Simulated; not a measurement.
# Sb started on a K site next to Sb started on a K site in cubic perovskite KNbO3, 40 atoms, charge 0

Theory: DFT, PBEsol, PAW, plane waves.

Command:

```sh
dft run in.yaml --threads 8 --pin off --max-ram 13300MiB --runs-dir r --events-out ev --progress --plain
```

The input less its lattice and atoms:

```yaml
crystal:
  symmetry: { detect: false }
kpoints:
  mp_grid: { grid: [1, 1, 1], shift: [0.25, 0.25, 0.25] }
hamiltonian:
  xc: pbesol
scf:
  occupations: { method: fermi_dirac, width: 0.01 }
relax:
  f_tol: 0.03
  max_steps: 80
  escape_saddle: false
  adjacent_minimum: "off"
output:
  forces: true
  eigenvalues: true
  populations: true
  write_density: true
  write_potential: true
  elf: true
  volumetric_format: npy
```

Start:

```xyz
40
Lattice="7.9730 0.0000 0.0000 0.0000 7.9730 0.0000 0.0000 0.0000 7.9730" Properties=species:S:1:pos:R:3 pbc="T T T"
K     7.9558    7.9642    0.0268
K     0.0002    7.9443    3.9871
K     0.0134    3.9887    0.0068
K     3.9725    7.9473    7.9696
K     3.9807    7.9668    3.9749
K     3.9684    4.0035    7.9622
Sb    0.0183    4.0057    3.9894
Sb    4.0015    3.9689    4.0088
Nb    1.9837    1.9666    1.9807
Nb    2.0030    1.9956    5.9701
Nb    2.0104    5.9971    2.0088
Nb    1.9816    5.9548    6.0390
Nb    5.9795    1.9987    1.9744
Nb    5.9552    1.9902    5.9493
Nb    5.9728    5.9841    2.0109
Nb    5.9926    5.9891    5.9451
O     1.9875    1.9634    0.0185
O     2.0104    1.9830    4.0041
O     1.9930    5.9889    7.9584
O     1.9989    5.9673    3.9602
O     5.9982    1.9665    0.0082
O     5.9855    1.9853    4.0285
O     5.9860    5.9888    7.9706
O     5.9764    5.9767    4.0262
O     0.0146    1.9509    1.9997
O     0.0174    2.0439    5.9857
O     7.9687    5.9335    2.0127
O     7.9547    5.9576    5.9526
O     4.0195    2.0110    1.9631
O     3.9882    2.0256    6.0049
O     3.9995    5.9910    1.9821
O     3.9879    5.9690    5.9917
O     2.0138    0.0018    1.9781
O     1.9796    7.9595    5.9632
O     1.9987    4.0010    1.9974
O     2.0076    3.9680    5.9844
O     5.9671    7.9700    1.9765
O     5.9840    0.0055    5.9690
O     5.9798    3.9987    2.0174
O     5.9969    3.9797    6.0168
```

Steps:

```json
{"step": "start", "energy less the first (eV)": "0.000", "largest force component (eV/Å)": "2.538"}
{"step": "1", "energy less the first (eV)": "-0.670", "largest force component (eV/Å)": "0.886"}
{"step": "2", "energy less the first (eV)": "-0.905", "largest force component (eV/Å)": "0.996"}
{"step": "3", "energy less the first (eV)": "-1.238", "largest force component (eV/Å)": "0.965"}
{"step": "4", "energy less the first (eV)": "-1.487", "largest force component (eV/Å)": "0.948"}
{"step": "5", "energy less the first (eV)": "-1.730", "largest force component (eV/Å)": "0.655"}
{"step": "6", "energy less the first (eV)": "-2.012", "largest force component (eV/Å)": "0.509"}
{"step": "7", "energy less the first (eV)": "-2.147", "largest force component (eV/Å)": "0.997"}
{"step": "8", "energy less the first (eV)": "-2.290", "largest force component (eV/Å)": "0.417"}
{"step": "9", "energy less the first (eV)": "-2.441", "largest force component (eV/Å)": "0.349"}
{"step": "10", "energy less the first (eV)": "-2.476", "largest force component (eV/Å)": "0.782"}
{"step": "11", "energy less the first (eV)": "-2.574", "largest force component (eV/Å)": "0.785"}
{"step": "12", "energy less the first (eV)": "-2.637", "largest force component (eV/Å)": "0.545"}
{"step": "13", "energy less the first (eV)": "-2.669", "largest force component (eV/Å)": "0.343"}
{"step": "14", "energy less the first (eV)": "-2.676", "largest force component (eV/Å)": "0.354"}
{"step": "15", "energy less the first (eV)": "-2.725", "largest force component (eV/Å)": "0.399"}
{"step": "16", "energy less the first (eV)": "-2.750", "largest force component (eV/Å)": "0.218"}
{"step": "17", "energy less the first (eV)": "-2.785", "largest force component (eV/Å)": "0.411"}
{"step": "18", "energy less the first (eV)": "-2.851", "largest force component (eV/Å)": "0.252"}
{"step": "19", "energy less the first (eV)": "-3.007", "largest force component (eV/Å)": "0.670"}
{"step": "20", "energy less the first (eV)": "-3.053", "largest force component (eV/Å)": "1.156"}
{"step": "21", "energy less the first (eV)": "-3.161", "largest force component (eV/Å)": "0.363"}
{"step": "22", "energy less the first (eV)": "-3.206", "largest force component (eV/Å)": "0.170"}
{"step": "23", "energy less the first (eV)": "-3.213", "largest force component (eV/Å)": "0.085"}
{"step": "24", "energy less the first (eV)": "-3.214", "largest force component (eV/Å)": "0.044"}
{"step": "25", "energy less the first (eV)": "-3.215", "largest force component (eV/Å)": "0.026"}
```

A structure on the way, about -2.67 eV from the start:

```xyz
40
Lattice="7.9730 0.0000 0.0000 0.0000 7.9730 0.0000 0.0000 0.0000 7.9730" Properties=species:S:1:pos:R:3 pbc="T T T"
K     7.9534    0.0561    0.0150
K     7.9343    0.0601    3.9913
K     7.9461    3.9857    7.9621
K     4.0020    0.0476    0.0151
K     3.9826    0.0166    3.9988
K     3.9944    3.9611    0.0068
Sb    7.6136    4.4838    3.9849
Sb    3.3211    3.9332    4.0023
Nb    1.9397    1.9334    1.9333
Nb    1.9190    1.9439    6.0320
Nb    2.0251    6.0023    1.9561
Nb    2.0405    6.0321    6.0560
Nb    5.9384    2.0597    2.0252
Nb    5.9260    2.0436    5.9917
Nb    5.9073    6.0708    1.9057
Nb    5.9291    6.0597    6.0301
O     1.9912    1.9664    0.0046
O     2.2281    2.1329    3.9996
O     1.8706    5.9884    0.0060
O     2.1857    5.7324    3.9837
O     6.0673    1.9764    0.0109
O     5.9892    1.9471    3.9829
O     6.0824    5.9619    7.9696
O     6.0155    5.8091    3.9852
O     0.0595    2.0624    2.0487
O     0.0406    2.0456    5.9376
O     0.0391    5.7315    2.2870
O     0.0201    5.7281    5.6787
O     4.0397    1.8686    1.9608
O     4.0275    1.8678    6.0428
O     4.0100    6.0903    1.8531
O     3.9896    6.0679    6.0774
O     1.9197    7.9456    2.0384
O     1.8819    7.9379    5.9648
O     2.2896    3.9612    2.0758
O     2.2521    3.9631    5.8830
O     6.1357    7.9366    2.0086
O     6.0985    7.9412    5.9600
O     5.9855    3.9821    2.0107
O     5.9848    3.9720    5.9518
```

End:

```
K Sb Nb O
1.0
     7.97296    0.00000    0.00000
     0.00000    7.97296    0.00000
     0.00000    0.00000    7.97296
K Sb Nb O
6 2 8 24
Direct
  0.99498 0.99922 0.00004
  0.99724 0.99917 0.50040
  0.99712 0.49956 0.00015
  0.49470 0.99926 0.00011
  0.49729 0.99918 0.50039
  0.49747 0.49962 0.00002
  0.90781 0.49920 0.50028
  0.40836 0.49910 0.49997
  0.24140 0.24097 0.24173
  0.23927 0.24450 0.75420
  0.23937 0.75335 0.24524
  0.23865 0.75674 0.75757
  0.74144 0.24089 0.24176
  0.73926 0.24435 0.75435
  0.73936 0.75346 0.24540
  0.73861 0.75687 0.75770
  0.25612 0.24921 0.00123
  0.27560 0.26568 0.50157
  0.25509 0.74923 0.99935
  0.27616 0.73258 0.49960
  0.75606 0.24915 0.00123
  0.77581 0.26553 0.50157
  0.75604 0.74926 0.99942
  0.77496 0.73283 0.49968
  0.00738 0.25139 0.25193
  0.00611 0.24954 0.75287
  0.00614 0.75196 0.25002
  0.00589 0.74956 0.75069
  0.50734 0.25093 0.25197
  0.50606 0.24783 0.75279
  0.50607 0.75247 0.24899
  0.50582 0.75130 0.75186
  0.25583 0.00044 0.25004
  0.25469 0.99853 0.74999
  0.27594 0.50077 0.26627
  0.27637 0.49873 0.73362
  0.75629 0.00042 0.25002
  0.75638 0.99854 0.75025
  0.77550 0.50075 0.26659
  0.77472 0.49878 0.73354
```

Self-consistency was reached.

Time: 99 s of wall time on 8 threads of a Platinum 8259CL processor, on a host shared with other runs; peak host memory 1 GiB.

Question: How much energy did the relaxation gain, and which atom moved most?

Answer: 3.21 eV in 25 steps, from a start with small random displacements (the gain also holds any tilting of the ideal host); atom 7 (Sb) moved 0.75 Å, the median atom 0.07 Å (drift of the whole cell removed).

The run had no spin, and a state with a moment may lie lower. The one k point has no symmetry partners, which can distort the end along one axis.

Hardware used: 8 threads of Intel Xeon Platinum 8259CL. The machine was shared, and the program was a development build.
